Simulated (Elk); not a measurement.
# Band table of a virtual crystal with nuclear charges 48.52

```
cell (Å)
  -1.8822 1.8822 1.8822
  1.8822 -1.8822 1.8822
  1.8822 1.8822 -1.8822
atom  nuclear charge  fractional position
  1  48.52  0.0000 0.0000 0.0000
```

This is a prototype cell at a chosen volume, and whether it is the ground state is a separate question.

Computed with Elk 11.2.3 (with local patches); functional PBE, scalar-relativistic. Settings: a Γ-centred 14×14×14 k mesh, Fermi–Dirac smearing of 0.054 eV, R·Kmax = 7.5, lmax = 8, sphere radii Z=48.52 2.60 bohr, no spin polarisation. Methods: all-electron APW+lo with Dirac cores.

Fractional nuclear charges stand for the mean of neighbouring elements (virtual-crystal approximation).

Elk's basis wasn't converged run by run.

Path points, in fractions of the reciprocal vectors: Γ (0.000, 0.000, 0.000), H (0.500, -0.500, 0.500), N (0.000, 0.000, 0.500), P (0.250, 0.250, 0.250). The distance column jumps between branches of the path. Levels in eV from the Fermi level; bands 4 to 12, counted from the lowest band of the run. The gap is zero.

```
# k(1/Å) point b4 b5 b6 b7 b8 b9 b10 b11 b12
0.000 Γ -11.65 -11.65 -11.65 -11.31 -11.31 -8.47 12.30 12.30 12.30
0.167 - -11.64 -11.64 -11.63 -11.32 -11.31 -8.36 11.49 11.60 11.60
0.334 - -11.62 -11.62 -11.60 -11.36 -11.30 -8.01 9.97 10.09 10.09
0.501 - -11.58 -11.58 -11.54 -11.40 -11.31 -7.42 8.43 8.48 8.48
0.668 - -11.53 -11.53 -11.47 -11.47 -11.35 -6.58 6.97 6.97 7.07
0.835 - -11.55 -11.46 -11.46 -11.42 -11.39 -5.51 5.62 5.62 5.95
1.001 - -11.63 -11.51 -11.37 -11.37 -11.31 -4.22 4.45 4.45 5.08
1.168 - -11.70 -11.62 -11.29 -11.29 -11.24 -2.72 3.49 3.49 4.42
1.335 - -11.76 -11.72 -11.21 -11.21 -11.19 -1.05 2.78 2.78 3.91
1.502 - -11.79 -11.79 -11.15 -11.15 -11.14 0.70 2.35 2.35 3.37
1.669 H -11.81 -11.81 -11.13 -11.13 -11.13 2.20 2.20 2.20 2.47
1.838 - -11.79 -11.79 -11.17 -11.15 -11.13 1.00 1.72 2.35 3.69
2.006 - -11.75 -11.73 -11.27 -11.21 -11.12 -0.15 0.76 2.79 4.75
2.175 - -11.70 -11.63 -11.41 -11.28 -11.11 -1.08 -0.23 3.49 5.49
2.344 - -11.67 -11.55 -11.51 -11.34 -11.10 -1.78 -1.09 4.40 6.18
2.512 - -11.69 -11.67 -11.41 -11.35 -11.09 -2.26 -1.76 5.44 6.95
2.681 - -11.76 -11.73 -11.33 -11.33 -11.08 -2.54 -2.17 6.45 7.75
2.849 N -11.79 -11.75 -11.32 -11.30 -11.08 -2.63 -2.32 6.95 8.20
3.018 - -11.78 -11.73 -11.32 -11.30 -11.11 -4.07 -0.65 7.12 8.33
3.187 - -11.76 -11.69 -11.34 -11.30 -11.19 -5.42 1.38 7.60 8.70
3.355 - -11.73 -11.65 -11.34 -11.31 -11.30 -6.53 3.61 8.37 9.31
3.524 - -11.70 -11.63 -11.44 -11.35 -11.30 -7.39 6.01 9.37 10.12
3.692 - -11.67 -11.63 -11.54 -11.34 -11.30 -8.00 8.54 10.53 11.07
3.861 - -11.65 -11.64 -11.62 -11.32 -11.31 -8.35 11.01 11.69 11.95
4.030 Γ -11.65 -11.65 -11.65 -11.31 -11.31 -8.47 12.30 12.30 12.30
4.200 - -11.65 -11.65 -11.62 -11.31 -11.31 -8.35 11.11 11.65 11.65
4.370 - -11.66 -11.66 -11.54 -11.31 -11.31 -7.99 9.02 9.93 9.93
4.540 - -11.67 -11.67 -11.43 -11.32 -11.32 -7.37 6.90 8.12 8.12
4.710 - -11.68 -11.68 -11.34 -11.32 -11.32 -6.49 4.96 6.44 6.44
4.880 - -11.69 -11.69 -11.31 -11.31 -11.29 -5.36 3.28 4.92 4.92
5.050 - -11.67 -11.67 -11.31 -11.31 -11.31 -4.00 1.89 3.58 3.58
5.220 - -11.63 -11.63 -11.38 -11.30 -11.30 -2.47 0.87 2.42 2.42
5.390 - -11.58 -11.58 -11.49 -11.30 -11.30 -1.16 0.57 1.47 1.47
5.475 P -11.55 -11.55 -11.55 -11.29 -11.29 -1.00 1.08 1.08 1.08
5.560 - -11.61 -11.52 -11.52 -11.30 -11.30 -1.07 0.74 0.74 1.93
5.730 - -11.71 -11.47 -11.47 -11.30 -11.30 -1.29 0.25 0.25 4.02
5.900 - -11.74 -11.46 -11.46 -11.28 -11.28 -1.38 0.00 0.00 6.30
6.070 - -11.71 -11.50 -11.50 -11.25 -11.25 -1.30 0.01 0.01 8.52
6.240 - -11.60 -11.58 -11.58 -11.21 -11.21 -1.03 0.25 0.25 9.22
6.411 - -11.66 -11.66 -11.45 -11.18 -11.18 -0.56 0.70 0.70 7.57
6.581 - -11.74 -11.74 -11.30 -11.15 -11.15 0.14 1.30 1.30 5.63
6.751 - -11.79 -11.79 -11.18 -11.14 -11.14 1.09 1.91 1.91 3.86
6.921 H -11.81 -11.81 -11.13 -11.13 -11.13 2.20 2.20 2.20 2.47
8.366 P -11.55 -11.55 -11.55 -11.29 -11.29 -1.00 1.08 1.08 1.08
8.450 - -11.60 -11.56 -11.50 -11.30 -11.30 -1.10 0.48 1.24 1.72
8.617 - -11.68 -11.59 -11.38 -11.30 -11.30 -1.61 -0.57 2.23 3.14
8.784 - -11.74 -11.65 -11.31 -11.30 -11.25 -2.10 -1.40 3.66 4.70
8.950 - -11.77 -11.71 -11.32 -11.30 -11.15 -2.44 -1.98 5.27 6.35
9.117 - -11.79 -11.74 -11.32 -11.30 -11.08 -2.61 -2.28 6.69 7.88
9.201 N -11.79 -11.75 -11.32 -11.30 -11.08 -2.63 -2.32 6.95 8.20
```

Run time: the Elk run behind this took 19 s of wall time on one thread of Intel Xeon Platinum 8259CL (Skylake/Cascade Lake). Command: `OMP_NUM_THREADS=1 elk`. The host was shared with other jobs.
